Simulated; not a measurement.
Theory: DFT PBE, scalar-relativistic, plane waves, PAW. Settings: cutoff 420 eV, Γ-centred meshes spaced at most about 0.3 Å⁻¹, and about 0.25 Å⁻¹ or finer for metals (2π included), Gaussian smearing. No spin polarisation.

All energies are static (0 K, no zero-point motion).

Two relaxed structures of Be2P:

A.

```cif
data_structure
_symmetry_space_group_name_H-M 'R3m:H'
_symmetry_Int_Tables_number 160
_cell_length_a 3.4327
_cell_length_b 3.4327
_cell_length_c 22.2400
_cell_angle_alpha 90.000
_cell_angle_beta 90.000
_cell_angle_gamma 120.000
_cell_volume 226.95
loop_
_atom_site_label
_atom_site_type_symbol
_atom_site_symmetry_multiplicity
_atom_site_Wyckoff_symbol
_atom_site_fract_x
_atom_site_fract_y
_atom_site_fract_z
_atom_site_occupancy
Be1 Be 3 a 0.00000 0.00000 0.13950 1
Be2 Be 3 a 0.66667 0.33333 0.28652 1
Be3 Be 3 a 0.66667 0.33333 0.19397 1
Be4 Be 3 a 0.00000 0.00000 0.04794 1
P1 P 3 a 0.66667 0.33333 0.09469 1
P2 P 3 a 0.33333 0.66667 0.24023 1
```

B.

```cif
data_structure
_symmetry_space_group_name_H-M 'I4/mmm'
_symmetry_Int_Tables_number 139
_cell_length_a 3.1726
_cell_length_b 3.1726
_cell_length_c 6.2802
_cell_angle_alpha 90.000
_cell_angle_beta 90.000
_cell_angle_gamma 90.000
_cell_volume 63.21
loop_
_atom_site_label
_atom_site_type_symbol
_atom_site_symmetry_multiplicity
_atom_site_Wyckoff_symbol
_atom_site_fract_x
_atom_site_fract_y
_atom_site_fract_z
_atom_site_occupancy
Be1 Be 4 e 0.00000 0.00000 0.33714 1
P1 P 2 a 0.00000 0.00000 0.00000 1
```

**Question.** Which form is favoured at zero pressure, and by what margin per atom?

**Answer.** A is lower, by 199 meV/atom. A has space group R3m (No. 160), 12.6 Å³/atom and no gap on its mesh; B has space group I4/mmm (No. 139), 10.5 Å³/atom and no gap. Counting P atoms around Be (those within 1.25 times the shortest such distance or 1.15 times the sum of covalent radii; a plus sign parts nearer from farther groups; a slash parts the counts of unlike sites), A has Be 3/4 and B has Be 1+4. The lower one is the more open, so pressure narrows the difference. Even the lower one lies +0.08 eV/atom against the reference forms of the elements (uncorrected), so neither is stable at this level. In A, around Be on its first site lie 1 Be at 2.04 Å, 3 P at 2.22 Å and 3 Be at 2.32 Å; Be on its second site is surrounded by 2 Be at 2.06–2.11 Å and 3 P at 2.23 Å; P on its first site has 7 Be at 2.21–2.24 Å; 3 more sites not described. In B, around Be lie 1 Be at 2.05 Å, 1 P at 2.12 Å, 4 P at 2.47 Å and 4 Be at 2.50 Å; P has 2 Be at 2.12 Å and 8 Be at 2.47 Å. Origin: A, invented, then shaken at random and relaxed again; B, invented.

In I4/mmm an odd number of electrons in the primitive cell allows no gap without spin; a larger cell or a magnetic state could open one. Cells relaxed within their symmetry can be saddle points.
